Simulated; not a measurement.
# NaTaO3 at -7.8 GPa (stress–strain coefficients): relaxed-ion elastic tensor

These are results of an electronic-structure code, DFT PBEsol, scalar-relativistic, plane waves, PAW, not measurements. Cutoff 420 eV, 8×8×8 k-points (Γ-centred), fixed occupations. No spin polarisation.

The cell is fixed (symmetry leaves no force on the atoms) and stands under -7.8 GPa:
```
Na Ta O
1.0
     3.99990    0.00000    0.00000
     0.00000    3.99990    0.00000
     0.00000    0.00000    3.99990
Na Ta O
1 1 3
Direct
  0.00000 0.00000 0.00000
  0.50000 0.50000 0.50000
  0.50000 0.50000 0.00000
  0.50000 0.00000 0.50000
  0.00000 0.50000 0.50000
```

The cell is the ideal cubic perovskite prototype; whether it is the stable structure of this composition wasn't checked. Spin–orbit coupling is left out, which can shift energies with elements as heavy as these.

Problem. Give the relaxed-ion elastic constants (GPa, Voigt order xx yy zz yz xz xy, on the axes of the cell above).

Solution.
```
395.2  59.6  59.6   0.0   0.0   0.0
 59.6 395.2  59.6   0.0   0.0   0.0
 59.6  59.6 395.2   0.0   0.0   0.0
  0.0   0.0   0.0  79.9   0.0   0.0
  0.0   0.0   0.0   0.0  79.9   0.0
  0.0   0.0   0.0   0.0   0.0  79.9
```

Problem. Is the crystal stable against homogeneous strain?

Solution. Yes: the least eigenvalue of the tensor is 79.9 GPa.

Problem. And the moduli of a polycrystal (Hill averages)?

Solution. B = 171 GPa, G = 108 GPa, E = 268 GPa, ν = 0.24.

Symmetry holds off the tilts and polar distortions that many cubic perovskites undergo.

Cost: the PBEsol elastic-constant run behind this (5 atoms in its input) took 73 s of wall time on one thread (processor not recorded). Command: `dft run input.yaml --threads 1 --pin off --max-ram 1228MiB --backend cpu --events-out ev --progress --plain --runs-dir out`. The program was a development build.
